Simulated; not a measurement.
All numbers below come from DFT PBE, scalar-relativistic, plane waves, PAW. All cells share a 420 eV cutoff and Γ-centred k meshes spaced at most about 0.3 Å⁻¹ (about 0.25 or finer for metals, 2π included). Cells run with spin keep no moment; the others have no spin polarisation.

All energies are static (0 K, no zero-point motion).

Two relaxed structures of ZrWS₃:

A.

```xyz
5
Lattice="2.3257 -5.6184 0.0000 2.3257 5.6184 0.0000 0.0000 0.0000 4.9744" Properties=species:S:1:pos:R:3 pbc="T T T"
Zr    2.3257    0.0000    0.0000
W     2.3257    0.0000    2.4872
S     2.3257    2.4478    2.4872
S     2.3257   -2.4478    2.4872
S     0.0000    0.0000    2.4872
```

B.

```xyz
5
Lattice="2.3516 -5.4598 0.0000 2.3516 5.4598 0.0000 0.0000 0.0000 4.7529" Properties=species:S:1:pos:R:3 pbc="T T T"
Zr    0.0000    0.0000    2.3765
W     2.3516    0.0000    0.0000
S     2.3516    2.3188    0.0000
S     2.3516   -2.3188    0.0000
S     0.0000    0.0000    0.0000
```

Question: Which would you expect to be lower, and how large is the difference?

Answer: B is lower, by 222 meV/atom. A has space group Cmmm (No. 65), 26.0 Å³/atom and no gap on its mesh; B has space group Cmmm (No. 65), 24.4 Å³/atom and no gap. Counting S atoms around W and Zr (those within 1.25 times the shortest such distance or 1.15 times the sum of covalent radii; the shortest distance is added where it is long for a bond), A has Zr 8 from 3.4 Å, W 4 and B has Zr 2, W 4. The denser one is the lower, and pressure would at first widen the difference. Even the lower one lies +0.28 eV/atom against the reference forms of the elements (uncorrected), so neither is stable at this level. In A, around Zr lie 2 W at 2.49 Å and 8 S at 3.41–3.49 Å; W is surrounded by 4 S at 2.33–2.45 Å and 2 Zr at 2.49 Å; around S on a site of symmetry m2m lie 2 S at 2.44 Å and 1 W at 2.45 Å; 1 more site not described. In B, Zr has 2 S at 2.38 Å and 4 W at 3.34 Å; W is surrounded by 4 S at 2.32–2.35 Å and 4 Zr at 3.34 Å; around S on a site of symmetry m2m lie 1 W at 2.32 Å and 2 S at 2.49 Å; 1 more site not described. Both come from invented guesses. The lowest form computed isn't among them: it has space group P-6m2 (No. 187), 20.4 Å³/atom and lies 1.04 eV/atom below the best shown.

These runs have no spin–orbit coupling, which can matter for W. Cells relaxed within their symmetry can be saddle points. Some structure types and database cells were kept out of the candidates from the start, so a known form may be missing.
